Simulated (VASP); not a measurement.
# BN: self-consistent run

BN, P3m1 (no. 156), 4 atoms in the cell. PBE; PAW potentials N, B (PBE set).

The cell is changed on purpose: last atom moved by 0.04 Å along z, cell strained by +1.5% along z.

What the run is for: all.

## Input

INCAR:
```
ADDGRID = F
ALGO = Normal
EDIFF = 1E-8
EFERMI = MIDGAP
ENCUT = 840
GGA = PE
GGA_COMPAT = F
ISIF = 2
ISMEAR = 0
LASPH = T
LCHARG = F
LREAL = F
LWAVE = F
NBANDS = 32
NELM = 120
PREC = Accurate
SIGMA = 0.03
```

KPOINTS:
```
Automatic mesh
0
Gamma
  19 19 10
  0 0 0
```

POSCAR:
```
BN
1.0
    2.5539396017      0.0000000000      0.0000000000
   -1.2769698009      2.2117765748      0.0000000000
    0.0000000000      0.0000000000      4.2902578250
N B
2 2
Direct
    0.3333333300      0.6666666700      0.1252760000
    0.6666666700      0.3333333300      0.6252760000
    0.3333333300      0.6666666700      0.4997240000
    0.6666666700      0.3333333300      1.0091873000
```

Commands:
```
cat potpaw_PBE.64/N/POTCAR potpaw_PBE.64/B/POTCAR > POTCAR
mpirun -np 1 vasp_std > vasp.out
```

## Result

- Pressure (GPa): -4.41
- Gap on the mesh (eV): 5.509
- Fermi level (eV): 9.941

Levels at the zone centre (eV from the valence top there):

| 1 | 2 | 3 |
|---|---|---|
| 0.000 | 0.000 | 7.854 |

The largest force is 1.183 eV/A.

VASP 6.6.1 took 293 s on 1 core (Intel Xeon Platinum 8488C (Sapphire Rapids)), a shared host.
